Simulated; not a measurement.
**A strain series on Rb2Te (antifluorite): isotropic on every length**

Rb2Te (antifluorite), relaxed with r2SCAN in a PAW code, then strained (isotropic on every length; changes of length per length, axes as in the cell below) with the atoms relaxed again within the symmetry that is left. The symmetry is Fm-3m (No. 225, cubic); a = 8.552 Å in the conventional setting, 52.13 Å³ an atom. Te has 8 Rb at 3.70 Å; Rb has 4 Te at 3.70 Å. The values are computed, spin-unpolarised, and not measurements.

```
CELL_PARAMETERS angstrom
0.00000 4.27617 4.27617
4.27617 0.00000 4.27617
4.27617 4.27617 0.00000
ATOMIC_POSITIONS crystal
Te 0.00000 0.00000 0.00000
Rb 0.25000 0.25000 0.25000
Rb 0.75000 0.75000 0.75000
```

Gaps are the least over each mesh (PBE 6×6×6, r2SCAN 6×6×6, HSE06 4×4×4 when unstrained) and the special points, which keep their unstrained names; stress is the change from the unstrained cell, compression positive.

```
strain (%)  gap, PBE (eV)  gap, r2SCAN (eV)  gap, HSE06 (eV)  edges, HSE06  mean stress, r2SCAN (GPa)  energy rise, r2SCAN (meV/atom)
     -5.08          2.179             2.549            2.961         X → Γ                      +2.78                            56.9
       0.0          1.915             2.292            2.661         X → Γ                       0.00                             0.0
     +1.01          1.863             2.242            2.602         X → Γ                      -0.35                             1.8
```

**Question.** Estimate the row for a strain of -4.71 %.

**Answer.**
```
strain (%)  gap, PBE (eV)  gap, r2SCAN (eV)  gap, HSE06 (eV)  edges, HSE06  mean stress, r2SCAN (GPa)  energy rise, r2SCAN (meV/atom)
     -4.71          2.159             2.530            2.940         X → Γ                      +2.51                            48.2
```

Between zero and the nearest strains the slope of the HSE06 gap against strain is -0.059 eV per percent for negative and -0.058 for positive strain.

No spin-orbit coupling is included; it can move band edges with weight on the heavy atoms by tenths of an eV.

The meshes of the hybrids are coarse, so their gaps aren't converged to the digits shown.

Wall-clock times with 3 atoms in the input: PBE single point (4 runs), 1.1 to 2.4 s each; r2SCAN single point (4 runs), 2.6 to 5.9 s each; HSE06 single point (4 runs), 32 to 74 s each. They ran on 2 to 4 threads of Arm Neoverse N1 (where recorded). Launch command of the longest: `dft run input.yaml --threads 4 --pin off --max-ram 3686MiB --backend cpu --events-out ev --progress --plain --runs-dir out`. This isn't a like-for-like benchmark. Some hosts were shared, so the times are rough. The program was a development build.
